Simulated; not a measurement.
**Structure optimisation: strontium, beta-Sn type**

The calculation used DFT, BLYP, plane waves (420 eV) with PAW, scalar-relativistic. The PAW files were generated under PBE, with cores re-solved for the functional.

k-point mesh 9×9×6, Fermi-Dirac smearing 0.1 eV, no spin polarisation. Cell and atoms relax.

Starting structure:

```yaml
crystal:
  lattice:
    - [-3.7833343812, 3.7833343812, 2.0657005722]
    - [3.7833343812, -3.7833343812, 2.0657005722]
    - [3.7833343812, 3.7833343812, -2.0657005722]
  atoms:
    - { symbol: Sr, position: [0.0, 0.0, 0.0] }
    - { symbol: Sr, position: [0.75, 0.25, 0.5] }
hamiltonian:
  xc: blyp
  pseudopotentials:
    kind: paw
    paw:
      Sr: "pseudopotentials/Sr.paw"
basis:
  ecutwfc: 420
  fft_grid_basis: typed
kpoints:
  mp_grid: { grid: [9, 9, 6], shift: [0, 0, 0] }
magnetization:
  spin_polarized: false
scf:
  occupations: { method: fermi_dirac, width: 0.1 }
relax:
  max_steps: 60
  f_tol: 0.01
  cell: {}
output:
  write_density: true
  write_potential: true
  elf: true
  volumetric_format: npy
```

Task: The pressure at the start is -0.1 GPa. By how much does the volume change?

Result: From 59.14 to 58.79 Å³ per atom, -0.6 %. The final cell has a = 7.612 Å, c = 4.058 Å (c/a = 0.533).

Task: How much energy does the relaxation gain?

Result: 1.6 meV per atom.

Path of the relaxation (the plane waves are chosen anew near the end, which can shift the energy a little):

```tsv
step	E − E(final) (meV/atom)	V (Å³/atom)	P (GPa)	max force (eV/Å)
0	1.59	59.135	-0.06	0.000
1	0.76	59.046	-0.04	0.000
2	0.00	58.786	0.00	0.000
3	0.00	58.786	0.00	0.000
```

The k-point mesh keeps fewer symmetry operations than the starting structure has, so the cell can leave it.

The BLYP relaxation behind this (2 atoms in its input) took 20 s of wall time on 2 threads (processor not recorded). The program was a development build.
